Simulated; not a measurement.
Is this CdHg3Te4 structure a true minimum?

The cell was found from a structure generator's guess, not taken from experiment.

Theory: DFT PBE, scalar-relativistic, plane waves, PAW. Cutoff 420 eV; k points 8×8×4 on the computed 8-atom cell (Γ-centred); Gaussian smearing, width 0.10 eV; no spin polarisation.

The cell below (8 atoms, space group P-4m2 (No. 115)) is relaxed within its symmetry.

```yaml
crystal:
  lattice:
    - [4.69973, 0.00000, 0.00000]
    - [0.00000, 4.69973, 0.00000]
    - [0.00000, 0.00000, 13.26787]
  atoms:
    - { symbol: Cd, position: [0.50000, 0.50000, 0.50000] }
    - { symbol: Hg, position: [0.00000, 0.00000, 0.74949] }
    - { symbol: Hg, position: [0.00000, 0.00000, 0.25051] }
    - { symbol: Hg, position: [0.50000, 0.50000, 0.00000] }
    - { symbol: Te, position: [0.50000, 0.00000, 0.37617] }
    - { symbol: Te, position: [0.00000, 0.50000, 0.12531] }
    - { symbol: Te, position: [0.50000, 0.00000, 0.87469] }
    - { symbol: Te, position: [0.00000, 0.50000, 0.62383] }
```

For the test it was strained at random (σ = 1.5 % a component), the atoms were moved at random (σ = 0.15 Å), and all was relaxed again on a coarse 6×6×2 mesh (in the run’s order of axes) with 0.20 eV smearing, with no symmetry imposed.

Spin–orbit coupling, which can matter for Hg and Te, is left out.

Task: Is the structure stable against such a distortion?

Result: It returns, within 1 meV/atom of the unmoved cell on that mesh and with the same symmetry when read at 0.1 Å (P1 at 0.01 Å, so small strains and shifts remain). No instability shows in this cell; modes of other wave vectors, which need another repeat, aren't tested.

Wall-clock times with 8 atoms in the input, where recorded: PBE single point, 9.4 s; PBE cell relaxation (2 runs), 66 s to 2.8 min each. They ran on 4 threads of Arm Neoverse V2. Launch command: `dft run input.yaml --threads 4 --pin off --max-ram 8192MiB --backend cpu --events-out ev --progress --plain --runs-dir out`. This isn't a like-for-like benchmark. The hosts were shared with other jobs. The program was a development build.
